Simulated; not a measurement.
# ZrH2: pressure and energy above given cell against volume ratio

All results are calculated. Plane-wave density functional theory, PAW datasets, Gaussian smearing 0.05 eV: equation of state, the given cell scaled in volume with shape and atoms relaxed at each volume.

The cell before it is scaled or strained (space group Fm-3m, No. 225):
```
ZrH2
1.0
      0.0000     2.4043     2.4043
      2.4043     0.0000     2.4043
      2.4043     2.4043     0.0000
Zr H
1 2
Direct
  0.00000 0.00000 0.00000
  0.25000 0.25000 0.25000
  0.75000 0.75000 0.75000
```

Settings of every row: paw set soft_2; functional PBE; spin treatment none; moment partition spheres; spin axis none; wave cutoff 420 eV; k mesh 12x12x12; symmetry use detected.

Atom hubbard u: 0 on all atoms.

Limits: the cell comes from a prototype or a list of computed structures and needn't be the stable phase.

```csv
row,volume ratio,V (Å³/atom),pressure (GPa),energy above given cell (meV per atom)
1,0.945,8.756,8.369,12.55
2,0.96,8.895,5.831,6.41
3,0.98,9.08,2.732,1.5
4,1,9.265,-0.073,0
5,1.02,9.45,?,?
6,1.04,9.636,-4.908,5.96
7,1.07,9.914,-7.954,17.2
8,1.1,10.192,-10.577,33.34
```

Question: what pressure and energy above given cell should row 5 give?

Worked fit of pressure. Take u = (V_r/V)^(2/3) − 1 with V_r = 9.265 Å³ an atom, which is twice the finite (Eulerian) strain; such expansions in the strain, on which the Birch-Murnaghan equation of state is built, carry the rest volume and the bulk modulus. The shown rows have u = 0.03839, 0.02754, 0.01354, 0, -0.02584, -0.04413, -0.06159. Least squares give pressure = −0.0697 + 200.034 × u + 501.62 × u² + 385.4 × u³ GPa; a parabola predicts inner rows, each left out in turn, worse (root mean square 0.015 against 0.004 GPa). The rows lie off it by -0.002, 0.003, 0.000, -0.003, 0.002, -0.001, 0.000. The pressure vanishes at u = 0.0003, or V = 9.26 Å³ an atom, and there the bulk modulus with shape and atoms relaxed is B = −V dP/dV = (2/3)(1 + u) dP/du = 134 GPa. The withheld row has u = -0.01309, so the fit gives −0.0697 + 200.034 × (-0.01309) + 501.62 × (-0.01309)² + 385.4 × (-0.01309)³ = -2.603 GPa.

The calculation gave -2.611 GPa. The fit lies 0.008 GPa (0.042 % of the column's range) above it; its largest miss of a shown row is 0.003 GPa.

Worked fit of energy above given cell. Take u = (V_r/V)^(2/3) − 1 with V_r = 9.265 Å³ an atom, which is twice the finite (Eulerian) strain; such expansions in the strain, on which the Birch-Murnaghan equation of state is built, carry the rest volume and the bulk modulus. The shown rows have u = 0.03839, 0.02754, 0.01354, 0, -0.02584, -0.04413, -0.06159. Least squares give energy above given cell = −0.002 − 6.44 × u + 8685.5 × u² meV per atom; a straight line predicts inner rows, each left out in turn, worse (root mean square 7.7 against 0.0043 meV per atom). All shown rows lie on it to the printed digit. Its lowest point lies at u = 0.0004, or V = 9.26 Å³ an atom, and the curvature there gives the bulk modulus with shape and atoms relaxed, B = (4/9)(1 + u)² E″(u)/V = 134 GPa. The withheld row has u = -0.01309, so the fit gives −0.002 − 6.44 × (-0.01309) + 8685.5 × (-0.01309)² = 1.57 meV per atom.

The calculation gave 1.58 meV per atom. The fit lies 0.01 meV per atom (0.03 % of the column's range) below it, one unit of the last digit.

Cost: 8 of the runs behind this (PBE single point; inputs of 3 atoms) needed 0.77 to 11 s of wall time each (median 0.8 s), on 2 threads of Arm Neoverse V1. Launch command: `dft run input.yaml --threads 2 --pin off --max-ram 2662MiB --backend cpu --events-out ev --progress --plain --runs-dir out`. The hosts were shared with other jobs. The program was a development build.
